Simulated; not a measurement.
Zone-centre phonons of BP at 2.0 GPa: input and output

Level of theory: DFT HSE06, scalar-relativistic, plane waves, PAW.

Launched with:
```bash
dft run input.yaml --threads 4 --pin off --max-ram 12288MiB --backend cpu --events-out ev --progress --plain --runs-dir out
```

Input (bare energies are in eV):
```yaml
crystal:
  lattice:
    - [0.0, 2.138, 2.138]
    - [2.138, 0.0, 2.138]
    - [2.138, 2.138, 0.0]
  atoms:
    - { symbol: B, position: [0.0, 0.0, 0.0] }
    - { symbol: P, position: [0.5, 0.5, 0.5] }
basis:
  ecutwfc: 420
kpoints:
  mp_grid: { grid: [12, 12, 12] }
hamiltonian:
  xc: hse06
scf:
  occupations: { method: fermi_dirac, width: 0.15 }
output:
  eigenvalues: true
phonons:
  method: fd
  eigenvectors: true
  amplitude: 0.01
  supercell: [1, 1, 1]
```

The end of the output:
```
--- Phonons: 2 displaced members + reference (amplitude 0.01 Å, Σ member SCF iterations 24) ---
  symmetry images taken by strict's conditions (phonons.symmetry_images: auto; settled by no image being taken that strict refuses)
  ASR residual: 5.570e-5 → 0.000e0 eV/Å²; symmetrization residual: 2.193e-6 eV/Å²
  largest component of a force at the reference: 1.1e-30 eV/Å
  ASR residual per site (eV/Å²): 1.18e-5 5.57e-5
  Γ frequencies (cm⁻¹): -142.22 -142.22 -142.22 0.00 0.00 0.00
  density of states and harmonic sums: on the 25×25×25 q-mesh, interpolated from the force constants of a 1×1×1 supercell (no non-analytic term)
  largest difference from the sums on the solved wave vectors: F 0.00e0 eV, S 0.00e0 and C_V 0.00e0 eV/K
  zero-point energy: -0.000000 eV/cell skipped modes (ω ≤ 0): 2730, of them read as no rigid motion or as one in doubt: 2727 (6.000e0 modes/cell left out, lowest -142.22 cm⁻¹) left out of the sums: 1.00e0 of the cell's modes: C_V's ...
```

The run took 32 s on 4 threads of Arm Neoverse V2, with other jobs on the host, peak memory 2.7 GiB.

Its imaginary modes show that this cell, the ideal cubic rocksalt prototype, isn't a minimum of the energy. In a metal, frequencies and elastic constants depend on the k mesh and the smearing, soft modes and shear constants most.

Negative frequencies stand for imaginary ones: the cell is unstable against these modes.